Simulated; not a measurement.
Level of theory: DFT PBE, scalar-relativistic, plane waves, PAW. All cells share a 420 eV cutoff and Γ-centred k meshes spaced about 0.3 Å⁻¹ or finer (0.25 for metals, 2π included). No spin polarisation.

Relaxed forms of WBr₄F₂:

Cell 1. Space group P1 (No. 1), triclinic, a = 6.704 Å, b = 7.081 Å, c = 7.162 Å, α = 61.5°, β = 64.9°, γ = 63.1°. Around W lie 2 F at 1.88 Å and 4 Br at 2.44–2.47 Å; Br on its first site is surrounded by 1 W at 2.47 Å; around Br on its second site lies 1 W at 2.46 Å; around F on its first site lies 1 W at 1.88 Å; 3 more sites not described.

Cell 2. Space group P-1 (No. 2), triclinic, a = 6.763 Å, b = 6.851 Å, c = 6.881 Å, α = 97.4°, β = 115.4°, γ = 115.4°. W has 2 F at 1.87 Å and 4 Br at 2.47 Å; Br on its first site has 1 W at 2.47 Å; around Br on its second site lies 1 W at 2.47 Å; F has 1 W at 1.87 Å.

Task: Order them by Kohn–Sham gap, widest first, and say which is lowest in energy.

Result: Gaps on the mesh: 1.58 eV for cell 1, 1.00 eV for cell 2. Lowest in energy is cell 2; cell 1 lies 16 meV/atom higher. The widest gap doesn't belong to the lowest form. Counting Br or F atoms around W (for each partner element, those within 1.25 times its shortest distance or 1.15 times the sum of covalent radii, where it is the nearest in units of that sum or under 1.3): cell 1 (P1, 36.7 Å³/atom) has W 6; cell 2 (P-1, 34.3 Å³/atom) has W 6.

Gaps are read on each cell's k mesh and can be smaller between its points; Kohn–Sham gaps at this level usually fall short of measured ones. Weakly bound directions are ill-defined at this level, which has no dispersion term (P1, P-1), and this can change margins and order among such cells. These runs have no spin–orbit coupling, which can matter for W. With atoms moved at random, cell 1 and cell 2 came back. Some types were kept out of the candidates beforehand, so the set may lack a known form.

Of two of the runs behind this (PBE cell relaxation; inputs of 7 atoms), the shorter took 6.5 min of wall time and the longer 11 min, on 4 threads of Intel Xeon at 2.5 GHz (Skylake/Cascade Lake). Launch command: `dft run input.yaml --threads 4 --pin off --max-ram 10240MiB --backend cpu --events-out ev --progress --plain --runs-dir out`. The hosts were shared, so the times are rough. The program was a development build.
